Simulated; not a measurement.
# Structure relaxation of PPt₃

These are results of DFT PBE, scalar-relativistic, plane waves, PAW, not measurements. Cutoff 420 eV, Γ-centred k mesh, Gaussian smearing, no spin polarisation in the final step.

The start puts PPt₃ on the ReO3 structure type (Pm-3m, No. 221), with P in place of Re, Pt in place of O, at a guessed volume.

```yaml
crystal:
  lattice:
    - [4.29815, 0.00000, 0.00000]
    - [0.00000, 4.29815, 0.00000]
    - [0.00000, 0.00000, 4.29815]
  atoms:
    - { symbol: P, position: [0.00000, 0.00000, 0.00000] }
    - { symbol: Pt, position: [0.50000, 0.00000, 0.00000] }
    - { symbol: Pt, position: [0.00000, 0.50000, 0.00000] }
    - { symbol: Pt, position: [0.00000, 0.00000, 0.50000] }
```

Cell and atoms relax at zero pressure; the relaxation can't lower the symmetry of the start. After a coarse first stage the cell is made exact in the group found at 0.06 Å.

The zero of energy is the elements' standard structures at the same level; no fitted shifts are applied.

(1) Which crystal results?

(2) What are its volume, energy, density and gap?

## Answers

(1) It keeps Pm-3m (No. 221). The result has the ReO3 structure. Conventional cell: a = 4.484 Å. P is coordinated by 6 Pt at 2.24 Å; Pt is coordinated by 2 P at 2.24 Å.

Space group Pm-3m (No. 221). a = 4.484 Å, b = 4.484 Å, c = 4.484 Å, α = 90.00°, β = 90.00°, γ = 90.00°
| atom | site | symmetry | x | y | z |
| --- | --- | --- | --- | --- | --- |
| P | 1a | m-3m | 0.0000 | 0.0000 | 0.0000 |
| Pt | 3d | 4/mm.m | 0.5000 | 0.0000 | 0.0000 |

(2) The volume per atom is 22.54 Å³ and the density is 11.35 g/cm³. The energy over the elements is 0.41 eV/atom and the gap on the 10×10×10 mesh is 0 eV (a metal).

The final run used a 10×10×10 mesh on its 4-atom cell and 0.10 eV smearing. The k mesh leaves about 4 meV/atom of noise in metals. Spin–orbit coupling is left out. Symmetry constrained the relaxation, so the result can be a saddle point.

Cost: 3 runs of about 0.6 core-minutes in all, on Arm Neoverse V1 (shared hosts).